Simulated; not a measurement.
# A series in volume per atom on ThSb

Plane-wave density functional theory, PAW datasets, Gaussian smearing 0.05 eV: one cell in which all forces lie under 0.002 eV/angstrom; stress (xx yy zz yz xz xy) and pressure positive in compression; site moments are of spin alone; formation energy from the elements run alike, uncorrected. The results are calculated, by an electronic-structure code.

Cell of the first row (space group Fm-3m, No. 225):
```
CELL_PARAMETERS angstrom
0.00000 3.14440 3.14440
3.14440 0.00000 3.14440
3.14440 3.14440 0.00000
ATOMIC_POSITIONS crystal
Th 0.50000 0.50000 0.50000
Sb 0.00000 0.00000 0.00000
```

Settings of every row: paw set soft_2; functional r2SCAN; spin treatment none; moment partition spheres; spin axis none; wave cutoff 500 eV; k mesh 10x10x10; SCF start atoms; lower state search light; symmetry use detected.

Atom first moment, atom hubbard u: 0 on all atoms.

Limits: formation energy without spin-orbit coupling on heavy elements.

```csv
row,volume per atom (Å³),pressure (GPa),energy above relaxed cell (meV per atom),formation energy (eV per atom)
1,31.089,3.715,14.41,-1.0744
2,31.736,1.759,3.45,-1.0853
3,32.325,0.152,0.03,-1.0887
4,32.384,0.000,0,-1.0888
5,32.454,-0.180,0.04,-1.0887
6,33.032,?,?,?
7,33.679,-3.001,12.63,-1.0761
8,34.651,-4.866,36.69,-1.0521
```

Question: what pressure and energy above relaxed cell should row 6 give?

Worked fit of pressure. Take u = (V_r/V)^(2/3) − 1 with V_r = 32.384 Å³ an atom, which is twice the finite (Eulerian) strain; such expansions in the strain, on which the Birch-Murnaghan equation of state is built, carry the rest volume and the bulk modulus. The shown rows have u = 0.02758, 0.01357, 0.00122, 0, -0.00144, -0.0258, -0.04411. Least squares give pressure = −0.0008 + 125 × u + 345.09 × u² + 268 × u³ GPa; a parabola predicts inner rows, each left out in turn, worse (root mean square 0.0035 against 0.0013 GPa). The rows lie off it by 0.000, -0.001, 0.000, 0.001, 0.000, 0.000, 0.000. The pressure vanishes at u = 0.0000, or V = 32.38 Å³ an atom, and there the bulk modulus at fixed shape and fractions is B = −V dP/dV = (2/3)(1 + u) dP/du = 83.3 GPa. The withheld row has u = -0.01312, so the fit gives −0.0008 + 125 × (-0.01312) + 345.09 × (-0.01312)² + 268 × (-0.01312)³ = -1.582 GPa.

The calculation gave -1.581 GPa. The fit lies 0.001 GPa (0.012 % of the column's range) below it, one unit of the last digit.

Worked fit of energy above relaxed cell. Take u = (V_r/V)^(2/3) − 1 with V_r = 32.384 Å³ an atom, which is twice the finite (Eulerian) strain; such expansions in the strain, on which the Birch-Murnaghan equation of state is built, carry the rest volume and the bulk modulus. The shown rows have u = 0.02758, 0.01357, 0.00122, 0, -0.00144, -0.0258, -0.04411. Least squares give energy above relaxed cell = −0.001 − 3.19 × u + 18953.8 × u² + 3824 × u³ meV per atom; a parabola predicts inner rows, each left out in turn, worse (root mean square 0.049 against 0.0088 meV per atom). The rows lie off it by 0.00, -0.01, 0.01, 0.00, 0.00, 0.00, 0.00. Its lowest point lies at u = 0.0001, or V = 32.38 Å³ an atom, and the curvature there gives the bulk modulus at fixed shape and fractions, B = (4/9)(1 + u)² E″(u)/V = 83.4 GPa. The withheld row has u = -0.01312, so the fit gives −0.001 − 3.19 × (-0.01312) + 18953.8 × (-0.01312)² + 3824 × (-0.01312)³ = 3.29 meV per atom.

The calculation gave 3.29 meV per atom. The fit meets it to the printed digit.

The other values of row 6: formation energy -1.0855 eV per atom.

Timing: 8 timed runs behind this (r2SCAN single point; inputs of 2 atoms) took 2.2 to 2.9 s of wall time each (median 2.4 s), on 2 threads (processor not recorded). Launch command: `dft run input.yaml --threads 2 --pin off --max-ram 2662MiB --backend cpu --events-out ev --progress --plain --runs-dir out`. The program was a development build.
